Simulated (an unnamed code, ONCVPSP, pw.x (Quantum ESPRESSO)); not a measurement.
boron: does the ONCV potential hold in the solid?

| Item | Value |
| --- | --- |
| Element | B |
| Generator | ONCVPSP 4.0.1 |
| Type | optimised norm-conserving Vanderbilt (ONCV) |
| Functional | PBEsol |
| Relativity | scalar-relativistic |
| Frozen core | [He] |
| Valence charge | 3 |
| Reference configuration | 2s2 2p1 |
| Partial waves | 2s: rc 1.20 bohr, ncon 3, nbas 7, qcut 5.1 1/bohr, 1 projector; 2p: rc 2.95 bohr, ncon 4, nbas 7, qcut 4 1/bohr, 2 projectors, debl 1.8 Ha; d scattering state at 0.26 Ha: rc 2.35 bohr, ncon 4, nbas 7, qcut 4.6 1/bohr, 2 projectors, debl 1.6 Ha |
| Local potential | polynomial inside 0.85 bohr (lpopt 5, dvloc0 2 Ha) |
| Core correction | Teter function, fcfact 2.75, rcfact 1.35 |

Atomic tests: cutoffs needed: 11 Ha and 27 Ha (the cutoffs (Ha) at which the residual kinetic energy of the hardest occupied pseudo-wave falls to 1 and 0.1 mHa per electron); ghost test: no bound ghost flagged; no localised positive-energy state flagged; largest excitation error: +286 meV (all-electron minus pseudo) for 2s1 2p0, out of 4 test configurations.

Crystal test: diamond B in pw.x 7.5, no spin, 11³ k-points, Fermi–Dirac smearing 0.01 Ry, cutoffs 65/260 Ry. The reference is all-electron LAPW (unnamed code) with the same functional, mesh and smearing; V0 and B0 come from Birch–Murnaghan fits to the pressures at five volumes. Errors are pseudo minus all-electron; Δ is the rms difference of the E(V) curves that follow from these fits, minima aligned, over ±6 % about the mean V0. Mesh and smearing are coarse, so the numbers serve the comparison and aren't converged zero-temperature values; the lattice is a test structure that the element need not adopt.

All-electron: a0 = 4.033 Å (V0 = 8.20 Å³/atom), B0 = 182.1 GPa.

Question: How far does the potential miss the all-electron equation of state?

Answer: mean pressure error (GPa): -35.92. The pressure does not cross zero within the volumes sampled, so no fit is given. The largest radius (2.95 bohr) exceeds half the bond length (1.65 bohr), so the spheres overlap, which is one possible source of error among others. This is a poor potential for the solid.

| V (Å³/atom) | P all-electron (GPa) | P pseudo (GPa) |
| --- | --- | --- |
| 7.786 | 10.30 | -30.94 |
| 7.991 | 4.90 | -33.48 |
| 8.196 | 0.07 | -35.66 |
| 8.401 | -4.24 | -37.51 |
| 8.606 | -8.09 | -39.08 |

Question: At the middle volume, how do free energy and pressure move when the wave cutoff is lowered (ecutrho kept at four times it)?

Answer:

```csv
cutoff (Ry),shift of F (meV/atom),shift of P (GPa)
29,+18.8,-1.64
39,+5.2,+0.04
52,+2.4,-0.09
```

Input at the middle volume:

```
&control
  calculation='scf', prefix='x', pseudo_dir='./', outdir='./tmp', tstress=.true., disk_io='none'
/
&system
  ibrav=0, nat=2, ntyp=1, ecutwfc=65, ecutrho=260, nbnd=10,
  occupations='smearing', smearing='fd', degauss=0.01
/
&electrons
  conv_thr=1e-09, mixing_beta=0.4, electron_maxstep=70
/
ATOMIC_SPECIES
B 1.0 B.UPF
CELL_PARAMETERS angstrom
  0.00000000 2.01620173 2.01620173
  2.01620173 0.00000000 2.01620173
  2.01620173 2.01620173 0.00000000
ATOMIC_POSITIONS crystal
B 0.0000 0.0000 0.0000
B 0.2500 0.2500 0.2500
K_POINTS automatic
11 11 11 0 0 0
```

```bash
pw.x < B.scf.in > B.scf.out
```

Lines of the output:

```
Message from routine setup:
     using ibrav=0 with symmetry is DISCOURAGED, use correct ibrav instead
     lattice parameter (alat)  =       5.3883  a.u.
     unit-cell volume          =     110.6187 (a.u.)^3
     number of electrons       =         6.00
     number of Kohn-Sham states=           10
     kinetic-energy cutoff     =      65.0000  Ry
     charge density cutoff     =     260.0000  Ry
     scf convergence threshold =      1.0E-09
     Exchange-correlation= PBESOL
     number of k points=    56  Fermi-Dirac smearing, width (Ry)=  0.0100
     iteration #  1     ecut=    65.00 Ry     beta= 0.40
     total energy              =     -11.51050366 Ry
     estimated scf accuracy    <       0.03231822 Ry
     iteration #  2     ecut=    65.00 Ry     beta= 0.40
     total energy              =     -11.50848138 Ry
     estimated scf accuracy    <       0.00939536 Ry
     iteration #  3     ecut=    65.00 Ry     beta= 0.40
     total energy              =     -11.50889961 Ry
     estimated scf accuracy    <       0.00007314 Ry
     iteration #  4     ecut=    65.00 Ry     beta= 0.40
     total energy              =     -11.50890407 Ry
     estimated scf accuracy    <       0.00000065 Ry
     iteration #  5     ecut=    65.00 Ry     beta= 0.40
     total energy              =     -11.50890423 Ry
     estimated scf accuracy    <       0.00000002 Ry
     iteration #  6     ecut=    65.00 Ry     beta= 0.40
     total energy              =     -11.50890423 Ry
     estimated scf accuracy    <          6.4E-09 Ry
     iteration #  7     ecut=    65.00 Ry     beta= 0.40
     the Fermi energy is     6.1814 ev
!    total energy              =     -11.50890423 Ry
     estimated scf accuracy    <          2.8E-11 Ry
     smearing contrib. (-TS)   =      -0.00439245 Ry
     The total energy is F=E-TS. E is the sum of the following terms:
     one-electron contribution =       5.20440948 Ry
     hartree contribution      =       0.52626930 Ry
     xc contribution           =      -4.51070148 Ry
     ewald contribution        =     -12.72448907 Ry
     convergence has been achieved in   7 iterations
          total   stress  (Ry/bohr**3)                   (kbar)     P=     -356.55
     Message from routine punch:
     Nothing written, as per user request (disk_io='none')
```

The 8 pw.x runs together took about 31 s on one core of a shared server CPU.
